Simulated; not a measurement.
# PdS2 monolayer (2H): modes against uniaxial strain along the armchair direction, normal to a, with the width clamped

Aim: how do the optical modes of PdS2 monolayer (2H) shift and split under this strain?

Method: DFT PBE, scalar-relativistic, plane waves, PAW; PAW set soft_1.

## (1) The starting structure

The cell holds 3 atoms: 1 Pd and 2 S. Cell: a = 3.520 Å, b = 3.520 Å, c = 30.000 Å, α = 90.0°, β = 90.0°, γ = 120.0°. Vacuum lies along c. The height across the vacuum is the one that the program set for its solve, not the one typed.

## (2) A rough relaxation first

The start is far from rest, so a relaxation with loose tolerances brings it close first. The program lengthens the typed cell of 20.0 Å along the normal to 30.0 Å, as its cut-off of the electrostatics needs, and moves no atom.

Contents of input.yaml:

```yaml
crystal:
  lattice:
    - [3.52, 0.0, 0.0]
    - [-1.76, 3.04841, 0.0]
    - [0.0, 0.0, 20.0]
  atoms:
    - { symbol: Pd, position: [0.333333, 0.666667, 0.5] }
    - { symbol: S, position: [0.666667, 0.333333, 0.5775] }
    - { symbol: S, position: [0.666667, 0.333333, 0.4225] }
  periodic: [true, true, false]
kpoints:
  mp_grid: { grid: [6, 6, 1] }
hamiltonian:
  xc: pbe
  pseudopotentials: { kind: paw, paw: { folder: soft_1 } }
scf:
  occupations: { method: gaussian, width: 0.1 }
output:
  forces: true
  stress: true
  eigenvalues: true
relax:
  adjacent_minimum: "off"
  f_tol: 0.05
  max_steps: 80
  cell: { stress_2d_tol: 0.02 }
```

Started as:

```
$ dft run input.yaml --threads 4 --pin off --max-ram 16384MiB --backend cpu --events-out ev --progress --plain --runs-dir out
```

Numbers of over 12 decimals in the logs are rounded to 6 here.

The program printed:

```text
[...]
F+E_penalty+E_count = -8776.82681674 eV   max|allowed force component| = 5.797e-3 eV/Å   (the final SCF, on the basis selected at the relaxed cell)
  cell:  # Å, volume = 396.4416 Å³
    - [3.906283, 0, 0.0]
    - [-1.953141, 3.382940, 0.0]
    - [0.0, 0.0, 30.0]
  atoms:
    - { symbol: Pd, position: [0.333333, 0.666667, 0.333333] }
    - { symbol: S, position: [0.666667, 0.333333, 0.368022] }
    - { symbol: S, position: [0.666667, 0.333333, 0.298645] }
[key lines of the parts left out:]
SCF converged after 6 iterations
Free energy (F): -8776.826817 eV
Fermi energy:    -4.112944 eV
P = ½ c Tr σ = 0.0145 N/m
```

Wall time 20 s (4 threads of Arm Neoverse V1, shared host); peak memory 0.61 GiB.

The steps of the relaxation:

```csv
step,energy less that of the first step (eV),largest force component (eV/Å),volume (Å³)
1,0.0000,1.4778,321.91
2,-0.3456,0.0349,315.16
3,-0.3540,0.0691,320.44
4,-0.4805,0.7015,352.57
5,-0.7046,1.2261,383.31
6,-0.7544,0.3173,386.29
7,-0.7108,0.2664,417.64
8,-0.7667,0.0099,394.01
9,-0.7667,0.0061,394.88
10*,-0.7751,0.0086,394.88
11,-0.7753,0.0058,396.44
12*,-0.7753,0.0058,396.44
```

Relaxation steps marked * repeat the geometry before them on a plane-wave basis chosen anew for their cell, so energy and pressure can jump there. Relaxation step 7 was tried and not accepted.

Forces are held to the 12 operations that the run works with; a distortion that breaks them can't arise in this run.

```
cell as run  before  after   change
      a (Å)   3.520  3.906  +11.0 %
      b (Å)   3.520  3.906  +11.0 %
```

The atoms that moved most (Å, along periodic axes as changes of fractional coordinates times the final cell, across vacuum about the mean position):

```csv
atom,dx,dy,dz,length
S3,0.000,0.000,0.509,0.509
S2,0.000,0.000,-0.509,0.509
```

The relaxed structure:

```cif
data_structure
_symmetry_space_group_name_H-M 'P 1'
_symmetry_Int_Tables_number 1
_cell_length_a 3.9063
_cell_length_b 3.9063
_cell_length_c 30.0000
_cell_angle_alpha 90.000
_cell_angle_beta 90.000
_cell_angle_gamma 120.000
_cell_volume 396.44
loop_
_atom_site_label
_atom_site_type_symbol
_atom_site_fract_x
_atom_site_fract_y
_atom_site_fract_z
_atom_site_occupancy
Pd1 Pd 0.33333 0.66667 0.33333 1
S2 S 0.66667 0.33333 0.36802 1
S3 S 0.66667 0.33333 0.29865 1
```

Numbers from this step:

```
gap on the k-mesh : 0 eV
area per atom     : 4.405 Å²
```

The relaxation ends with a largest force component of 0.0058 eV/Å.

## (3) Bringing the structure to rest

Harmonic phonons are second derivatives at a point where the forces vanish, and they are wanted at zero stress, so atoms and cell are relaxed first.

Contents of input.yaml:

```yaml
crystal:
  lattice:
    - [3.9062826978, 0.0, 0.0]
    - [-1.9531413489, 3.3829400506, 0.0]
    - [0.0, 0.0, 30.0]
  atoms:
    - { symbol: Pd, position: [0.3333333333, 0.6666666667, 0.3333333333] }
    - { symbol: S, position: [0.6666666667, 0.3333333333, 0.3680215238] }
    - { symbol: S, position: [0.6666666667, 0.3333333333, 0.2986451429] }
  periodic: [true, true, false]
kpoints:
  mp_grid: { grid: [12, 12, 1] }
hamiltonian:
  xc: pbe
  pseudopotentials: { kind: paw, paw: { folder: soft_1 } }
scf:
  occupations: { method: gaussian, width: 0.1 }
output:
  forces: true
  stress: true
  eigenvalues: true
  write_density: true
  write_potential: true
  elf: true
  volumetric_format: npy
relax:
  adjacent_minimum: "off"
  f_tol: 0.005
  max_steps: 80
  cell: { stress_2d_tol: 0.02 }
```

The program printed:

```text
[...]
Crystal: 3 atoms, lattice volume = 396.442 Å³
Basis set: ecut = 420 eV, 7829 PW (Γ), exchange–correlation on 54×54×432 points (8 copies of the dense FFT grid, shifted against one another)
Bands: 19, of which v1, the nominal top of the filled ones, is band 15 counted from 1 (14 counted from 0)
Symmetry: 12 space group operations
[...]
k-points: 19 of 144 (time reversal used)
[...]
SCF iter   1: F=—  HF=-8779.576451 eV  |F-HF|=—  |Δ(HF+E_count)|=         —  Δρ=5.78e-2  dr2=2.10e1  ethr=3.10e-3  ⟨swp⟩=15.5  Hψ=3537  notcnv=0
[...]
SCF iter   9: F=-8776.826428 eV  HF=-8776.826428 eV  |F-HF|=1.66e-8  |Δ(HF+E_count)|=   2.24e-7  Δρ=7.47e-7  dr2=4.04e-9  ethr=3.33e-10  ⟨swp⟩=23.9  Hψ=4287  notcnv=0
SCF 1 converged in 9 iterations: F = -8776.826428 eV  dr2 = 4.04e-9
[...]
relax step   1: F+E_penalty+E_count = -8776.82642798 eV  Δ(F+E_penalty+E_count) = +0.000e0 eV  max|allowed force component| = 9.274e-3 eV/Å  Δτ_max = 0.0000 Å  P = +0.023 N/m  Ω = 396.442 Å³  fix = [c, alpha, beta]  reactions: c +0.000 N/m  (9 SCF iters, dr2 threshold 1.00e-7 eV, accepted)
Crystal: 3 atoms, lattice volume = 396.574 Å³
[...]
SCF iter   4: F=-8776.826433 eV  HF=-8776.826433 eV  |F-HF|=1.57e-8  |Δ(HF+E_count)|=   3.63e-8  Δρ=5.84e-7  dr2=2.81e-9  ethr=1.79e-11  ⟨swp⟩=13.8  Hψ=3891  notcnv=0
SCF 2 converged in 4 iterations: F = -8776.826433 eV  dr2 = 2.81e-9
relax step   2: F+E_penalty+E_count = -8776.82643285 eV  Δ(F+E_penalty+E_count) = -4.869e-6 eV  max|allowed force component| = 4.771e-3 eV/Å  Δτ_max = 0.0003 Å  P = +0.013 N/m  Ω = 396.574 Å³  energy of the carried Pulay correction = -3.808e-6 eV  fix = [c, alpha, beta]  reactions: c +0.000 N/m  (4 SCF iters, dr2 threshold 5.38e-9 eV, accepted)
[...]
SCF iter   7: F=-8776.826438 eV  HF=-8776.826438 eV  |F-HF|=4.37e-11  |Δ(HF+E_count)|=  3.46e-11  Δρ=4.48e-9  dr2=5.44e-14  ethr=1.00e-12  ⟨swp⟩=14.0  Hψ=2928  notcnv=0
SCF 3 converged in 7 iterations: F = -8776.826438 eV  dr2 = 5.44e-14
relax step   3: F+E_penalty+E_count = -8776.82643837 eV  Δ(F+E_penalty+E_count) = -5.524e-6 eV  max|allowed force component| = 4.798e-3 eV/Å  Δτ_max = 0.0000 Å  P = +0.013 N/m  Ω = 396.574 Å³  fix = [c, alpha, beta]  reactions: c +0.000 N/m  stress off target by 1.32e-2 N/m on what of the cell is left free  SCF on the basis re-selected at this cell (its energy is not comparable with the rows above)  (7 SCF iters)
[...]
SCF converged after 7 iterations
Free energy (F): -8776.826438 eV
[...]
Internal energy: -8776.822926 eV  (E = F + TS)
E sigma→0 (E₀):  -8776.824682 eV
Entropy (-TS):   -0.003512 eV (-1.171 meV/atom)
Fermi energy:    -4.152248 eV
[...]
--- Forces (eV/Å), atoms counted from 1 ---
  atom   1  Pd     0.00000000    -0.00000000     0.00000000
  atom   2  S      0.00000000     0.00000000    -0.00479797
  atom   3  S     -0.00000000     0.00000000     0.00479797
  max |Σ_I F_I| component: 5.67e-17 eV/Å
--- 2D stress c σ (N/m, compression-positive) ---
        0.013187       0.000000       0.000000
       -0.000000       0.013187      -0.000000
        0.000000      -0.000000       0.000000
  P = ½ c Tr σ = 0.0132 N/m
--- Band table (eV; the first three rows and the last of 19) ---
  k-point 0: bands = [... 11 lower, -6.1371, -4.1743, -4.1743, -4.1425, -4.1425, -3.0447, -2.6240, -0.3454]
  k-point 1: bands = [... 11 lower, -6.1749, -4.4975, -4.3183, -4.3015, -4.0827, -2.9812, -2.2560, -0.2671]
  k-point 2: bands = [... 11 lower, -6.3001, -5.0971, -4.6910, -4.6764, -3.9262, -2.8012, -1.5434, -0.0389]
  k-point 18: bands = [... 11 lower, -7.0435, -6.7962, -6.6906, -6.0930, -3.5067, -1.7963, 1.7301, 1.8906]
--- Relaxed structure (2 steps of the walk, 2 accepted, 1 SCFs on fresh bases) ---
[...]
cell:  # Å, volume = 396.5737 Å³
    - [3.906933, 0, 0]
    - [-1.953467, 3.383503, 0]
    - [0, 0, 30.0]
  atoms:
    - { symbol: Pd, position: [0.333333, 0.666667, 0.333333] }
    - { symbol: S, position: [0.666667, 0.333333, 0.368013] }
    - { symbol: S, position: [0.666667, 0.333333, 0.298654] }
```

Wall time 15 s (4 threads); peak memory 0.69 GiB.

Little changed from the start: no atom moved by 0.005 Å and no cell edge by 0.1 %.

This step gave:

* area per atom: 4.406 Å²

Valence density in the ac plane at fractional y = 0.333, with atoms of S within 0.2 Å of it. It is the smooth field of the valence electrons, not physical close to the nuclei.

Ten steps, logarithmic in the rise over the least value, from '0' (0.00 × 1e-1 e/Å³) to '9' (9.43 × 1e-1 e/Å³), each cell a mean:
```
00000000000000
00000000000000
00000000000000
00000000000000
00000000000000
00000000000000
00000000000000
00000000000000
00000000000000
00000000000000
00000000000000
00000000000000
00000000000000
00000112222211
53334678999986
76777789999998
66666789999998
43233568888876
00000001111100
00000000000000
00000000000000
00000000000000
00000000000000
00000000000000
```
Columns run along a (3.9 Å), rows up along c (30.0 Å). Atoms in or near the plane, at fractional coordinates: S at (0.67, 0.37), S at (0.67, 0.30).

Electrostatic potential energy in the ac plane at fractional y = 0.333, with atoms of S within 0.2 Å of it. With pseudopotentials it is smooth inside the atoms' cores, unlike the true potential.

Ten even steps from '0' (-28 eV) to '9' (0 eV), each cell a mean:
```
99999999999999
99999999999999
99999999999999
99999999999999
99999999999999
99999999999999
99999999999999
99999999999999
99999999999999
99999999999999
99999999999999
99999999999999
99999999999999
99999999999999
99999974323468
88888862101247
88888851000037
99999986444579
99999999999999
99999999999999
99999999999999
99999999999999
99999999999999
99999999999999
```
Columns run along a (3.9 Å; values clipped at the 3rd and 97th percentile), rows up along c (30.0 Å). Atoms in or near the plane, at fractional coordinates: S at (0.67, 0.37), S at (0.67, 0.30).

ELF in the ac plane at fractional y = 0.333, with atoms of S within 0.2 Å of it. It is the smooth field of the valence electrons, not physical close to the nuclei.

Values, 24 rows by 14 columns, each cell a mean:
```
0.00 0.00 0.00 0.00 0.00 0.00 0.00 0.00 0.00 0.00 0.00 0.00 0.00 0.00
0.00 0.00 0.00 0.00 0.00 0.00 0.00 0.00 0.00 0.00 0.00 0.00 0.00 0.00
0.00 0.00 0.00 0.00 0.00 0.00 0.00 0.00 0.00 0.00 0.00 0.00 0.00 0.00
0.00 0.00 0.00 0.00 0.00 0.00 0.00 0.00 0.00 0.00 0.00 0.00 0.00 0.00
0.00 0.00 0.00 0.00 0.00 0.00 0.00 0.00 0.00 0.00 0.00 0.00 0.00 0.00
0.00 0.00 0.00 0.00 0.00 0.00 0.00 0.00 0.00 0.00 0.00 0.00 0.00 0.00
0.00 0.00 0.00 0.00 0.00 0.00 0.00 0.00 0.00 0.00 0.00 0.00 0.00 0.00
0.00 0.00 0.00 0.00 0.00 0.00 0.00 0.00 0.00 0.00 0.00 0.00 0.00 0.00
0.00 0.00 0.00 0.00 0.00 0.00 0.00 0.00 0.00 0.00 0.00 0.00 0.00 0.00
0.00 0.00 0.00 0.00 0.00 0.00 0.00 0.00 0.00 0.00 0.00 0.00 0.00 0.00
0.00 0.00 0.00 0.00 0.00 0.00 0.00 0.00 0.00 0.00 0.00 0.00 0.00 0.00
0.00 0.00 0.00 0.00 0.00 0.00 0.00 0.00 0.00 0.00 0.00 0.00 0.00 0.00
0.00 0.00 0.00 0.00 0.00 0.00 0.00 0.00 0.00 0.00 0.00 0.00 0.00 0.00
0.02 0.01 0.00 0.01 0.02 0.05 0.10 0.15 0.18 0.20 0.19 0.16 0.12 0.07
0.34 0.13 0.06 0.09 0.25 0.55 0.73 0.80 0.72 0.61 0.66 0.78 0.77 0.64
0.26 0.20 0.21 0.21 0.23 0.39 0.58 0.66 0.51 0.40 0.45 0.62 0.64 0.47
0.31 0.20 0.18 0.19 0.26 0.47 0.67 0.70 0.47 0.29 0.37 0.64 0.72 0.57
0.27 0.10 0.05 0.07 0.20 0.46 0.64 0.74 0.73 0.69 0.71 0.74 0.69 0.55
0.01 0.00 0.00 0.00 0.01 0.03 0.05 0.08 0.10 0.11 0.11 0.09 0.06 0.04
0.00 0.00 0.00 0.00 0.00 0.00 0.00 0.00 0.00 0.00 0.00 0.00 0.00 0.00
0.00 0.00 0.00 0.00 0.00 0.00 0.00 0.00 0.00 0.00 0.00 0.00 0.00 0.00
0.00 0.00 0.00 0.00 0.00 0.00 0.00 0.00 0.00 0.00 0.00 0.00 0.00 0.00
0.00 0.00 0.00 0.00 0.00 0.00 0.00 0.00 0.00 0.00 0.00 0.00 0.00 0.00
0.00 0.00 0.00 0.00 0.00 0.00 0.00 0.00 0.00 0.00 0.00 0.00 0.00 0.00
```
Columns run along a (3.9 Å), rows up along c (30.0 Å). Atoms in or near the plane, at fractional coordinates: S at (0.67, 0.37), S at (0.67, 0.30).

## (4) Tight relaxation

Phonons need small forces and stress, so the relaxation is finished with tight tolerances on 12×12×1 k points.

input.yaml, the sections that differ from step 3:

```yaml
crystal:
  lattice:
    - [3.9069332416, 0.0, 0.0]
    - [-1.9534666208, 3.3835034381, 0.0]
    - [0.0, 0.0, 30.0]
  atoms:
    - { symbol: Pd, position: [0.3333333333, 0.6666666667, 0.3333333333] }
    - { symbol: S, position: [0.6666666667, 0.3333333333, 0.3680125999] }
    - { symbol: S, position: [0.6666666667, 0.3333333333, 0.2986540668] }
  periodic: [true, true, false]
scf:
  occupations: { method: methfessel_paxton, width: 0.2 }
relax:
  adjacent_minimum: "off"
  f_tol: 0.001
  max_steps: 60
  cell: { stress_2d_tol: 0.002 }
# kpoints, hamiltonian, output: as in step 3
```

The program printed:

```text
[...]
Crystal: 3 atoms, lattice volume = 396.574 Å³
Basis set: ecut = 420 eV, 7829 PW (Γ), exchange–correlation on 54×54×432 points (8 copies of the dense FFT grid, shifted against one another)
Bands: 19, of which v1, the nominal top of the filled ones, is band 15 counted from 1 (14 counted from 0)
Symmetry: 12 space group operations
[...]
--- Relaxed structure (3 steps of the walk, 3 accepted, 1 SCFs on fresh bases) ---
[...]
cell:  # Å, volume = 396.7364 Å³
    - [3.907735, 0.0, 0.0]
    - [-1.953867, 3.384198, 0.0]
    - [0.0, 0.0, 30.0]
  atoms:
    - { symbol: Pd, position: [0.333333, 0.666667, 0.333333] }
    - { symbol: S, position: [0.666667, 0.333333, 0.367999] }
    - { symbol: S, position: [0.666667, 0.333333, 0.298668] }
[key lines of the parts left out:]
SCF converged after 8 iterations
Free energy (F): -8776.823940 eV
Fermi energy:    -4.150945 eV
P = ½ c Tr σ = -0.0009 N/m
```

Run time: 19 s. Hardware: 4 threads; peak memory 0.68 GiB; 72 s of CPU time.

Little changed from the start: no atom moved by 0.005 Å and no cell edge by 0.1 %.

Numbers from this step:

```
area per atom : 4.408 Å²
```

Valence density in the ac plane at fractional y = 0.333, with atoms of S within 0.2 Å of it. It is the smooth field of the valence electrons, not physical close to the nuclei.

Values in units of 1e-1 e/Å³, 24 rows by 14 columns, each cell a mean:
```
0.0 0.0 0.0 0.0 0.0 0.0 0.0 0.0 0.0 0.0 0.0 0.0 0.0 0.0
0.0 0.0 0.0 0.0 0.0 0.0 0.0 0.0 0.0 0.0 0.0 0.0 0.0 0.0
0.0 0.0 0.0 0.0 0.0 0.0 0.0 0.0 0.0 0.0 0.0 0.0 0.0 0.0
0.0 0.0 0.0 0.0 0.0 0.0 0.0 0.0 0.0 0.0 0.0 0.0 0.0 0.0
0.0 0.0 0.0 0.0 0.0 0.0 0.0 0.0 0.0 0.0 0.0 0.0 0.0 0.0
0.0 0.0 0.0 0.0 0.0 0.0 0.0 0.0 0.0 0.0 0.0 0.0 0.0 0.0
0.0 0.0 0.0 0.0 0.0 0.0 0.0 0.0 0.0 0.0 0.0 0.0 0.0 0.0
0.0 0.0 0.0 0.0 0.0 0.0 0.0 0.0 0.0 0.0 0.0 0.0 0.0 0.0
0.0 0.0 0.0 0.0 0.0 0.0 0.0 0.0 0.0 0.0 0.0 0.0 0.0 0.0
0.0 0.0 0.0 0.0 0.0 0.0 0.0 0.0 0.0 0.0 0.0 0.0 0.0 0.0
0.0 0.0 0.0 0.0 0.0 0.0 0.0 0.0 0.0 0.0 0.0 0.0 0.0 0.0
0.0 0.0 0.0 0.0 0.0 0.0 0.0 0.0 0.0 0.0 0.0 0.0 0.0 0.0
0.0 0.0 0.0 0.0 0.0 0.0 0.0 0.0 0.0 0.0 0.0 0.0 0.0 0.0
0.0 0.0 0.0 0.0 0.0 0.1 0.1 0.1 0.2 0.2 0.2 0.2 0.1 0.1
0.9 0.5 0.4 0.4 0.7 1.5 3.1 5.7 6.6 6.2 6.4 6.2 4.0 2.1
2.4 2.3 2.4 2.4 2.4 3.1 5.0 8.3 8.8 7.7 8.3 8.7 6.2 3.7
2.2 1.9 1.9 1.9 2.1 3.2 5.5 9.1 9.1 7.1 8.2 9.4 6.9 4.0
0.6 0.3 0.3 0.3 0.5 1.1 2.1 4.1 5.2 5.4 5.3 4.5 2.8 1.4
0.0 0.0 0.0 0.0 0.0 0.0 0.0 0.1 0.1 0.1 0.1 0.1 0.1 0.0
0.0 0.0 0.0 0.0 0.0 0.0 0.0 0.0 0.0 0.0 0.0 0.0 0.0 0.0
0.0 0.0 0.0 0.0 0.0 0.0 0.0 0.0 0.0 0.0 0.0 0.0 0.0 0.0
0.0 0.0 0.0 0.0 0.0 0.0 0.0 0.0 0.0 0.0 0.0 0.0 0.0 0.0
0.0 0.0 0.0 0.0 0.0 0.0 0.0 0.0 0.0 0.0 0.0 0.0 0.0 0.0
0.0 0.0 0.0 0.0 0.0 0.0 0.0 0.0 0.0 0.0 0.0 0.0 0.0 0.0
```
Columns run along a (3.9 Å), rows up along c (30.0 Å). Atoms in or near the plane, at fractional coordinates: S at (0.67, 0.37), S at (0.67, 0.30).

Electrostatic potential energy in the ac plane at fractional y = 0.333, with atoms of S within 0.2 Å of it. With pseudopotentials it is smooth inside the atoms' cores, unlike the true potential.

Ten even steps from '0' (-28 eV) to '9' (0 eV), each cell a mean:
```
99999999999999
99999999999999
99999999999999
99999999999999
99999999999999
99999999999999
99999999999999
99999999999999
99999999999999
99999999999999
99999999999999
99999999999999
99999999999999
99999999999999
99999974323468
88888862101247
88888851000037
99999986444579
99999999999999
99999999999999
99999999999999
99999999999999
99999999999999
99999999999999
```
Columns run along a (3.9 Å; values clipped at the 3rd and 97th percentile), rows up along c (30.0 Å). Atoms in or near the plane, at fractional coordinates: S at (0.67, 0.37), S at (0.67, 0.30).

ELF in the ac plane at fractional y = 0.333, with atoms of S within 0.2 Å of it. It is the smooth field of the valence electrons, not physical close to the nuclei.

Ten even steps from '_' (0.00) to '@' (0.80), each cell a mean:
```
____________________________
____________________________
____________________________
____________________________
____________________________
____________________________
____________________________
____________________________
____________________________
____________________________
____________________________
____________________________
____________________________
____________....::::::::..__
==..__..--**@@@@@@##%%@@@@%%
--::::::::==##%%**++++####++
--::::::--++%%%%++--==%%@@##
--..____::++%%@@@@%%%%@@%%**
______________..........____
____________________________
____________________________
____________________________
____________________________
____________________________
```
Columns run along a (3.9 Å), rows up along c (30.0 Å). Atoms in or near the plane, at fractional coordinates: S at (0.67, 0.37), S at (0.67, 0.30).

The largest force component left is 0.30 meV/Å, within the tolerances set.

(Continued in part 2 of 2.)

[Logs are printed without paths, hosts, clocks, repeated set-up lines and the standing remarks that a program may print on its own settings, such as how far it seeks lower states.]

[Hosts, paths, dates, database ids (printed as entryN), source tags and the programs' standing remarks are cut or masked in the printed files.]
